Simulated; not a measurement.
Method: DFT PBE, scalar-relativistic, plane waves, PAW. All cells share a 420 eV cutoff and Γ-centred k meshes spaced about 0.3 Å⁻¹ or finer (0.25 for metals, 2π included). No spin polarisation in the final relaxations.

All energies are static (0 K, no zero-point motion). All come from trial cells, and lower structures may exist.

Task: These unrelaxed guesses for La₆N are each relaxed within their symmetry. Order them by the energy at which they end, lowest first.
A.

Space group R-3:H (No. 148). a = 6.400 Å, b = 6.400 Å, c = 15.810 Å, α = 90.00°, β = 90.00°, γ = 120.00°
```json
{"atom": "La", "site": "18f", "symmetry": "1", "x": "0.0000", "y": "0.6667", "z": "0.0833"}
{"atom": "N", "site": "3a", "symmetry": "-3.", "x": "0.0000", "y": "0.0000", "z": "0.0000"}
```

B.

Space group P-3m1 (No. 164). a = 3.650 Å, b = 3.650 Å, c = 16.200 Å, α = 90.00°, β = 90.00°, γ = 120.00°
```
atom  site  symmetry       x       y       z
  La    2d       3m. 0.3333  0.6667  0.4167
  La    2d       3m. 0.3333  0.6667  0.0833
  La    2c       3m. 0.0000  0.0000  0.7500
   N    1a      -3m. 0.0000  0.0000  0.0000
```

C.

Space group P4/mmm (No. 123). a = 3.600 Å, b = 3.600 Å, c = 14.500 Å, α = 90.00°, β = 90.00°, γ = 90.00°
| atom | site | symmetry | x | y | z |
| --- | --- | --- | --- | --- | --- |
| La | 2h | 4mm | 0.5000 | 0.5000 | 0.8333 |
| La | 1a | 4/mmm | 0.0000 | 0.0000 | 0.0000 |
| La | 2g | 4mm | 0.0000 | 0.0000 | 0.6667 |
| La | 1d | 4/mmm | 0.5000 | 0.5000 | 0.5000 |
| N | 1c | 4/mmm | 0.5000 | 0.5000 | 0.0000 |

Result: B (ends in P-3m1, 0 meV/atom), C (ends in P4/mmm, 12 meV/atom), A (ends in R-3, 28 meV/atom).

For metals, differences of a few meV/atom aren't resolved. A magnetic state wasn't ruled out in cells without spin, among them P-3m1, P4/mmm, R-3. With atoms moved at random, P-3m1 and P4/mmm came back. Without a clear test, and held by symmetry: R-3.

Some types were kept out of the candidates beforehand, so the set may lack a known form.

Time and hardware: 6 of the runs behind this (PBE cell relaxation; inputs of 7 atoms) took 69 s to 6.7 min of wall time each (median 3.2 min), on one thread of Intel Xeon at 2.5 GHz (Skylake/Cascade Lake). Launch command: `dft run input.yaml --threads 1 --pin off --max-ram 2560MiB --backend cpu --events-out ev --progress --plain --runs-dir out`. The hosts were shared with other jobs. The program was a development build.
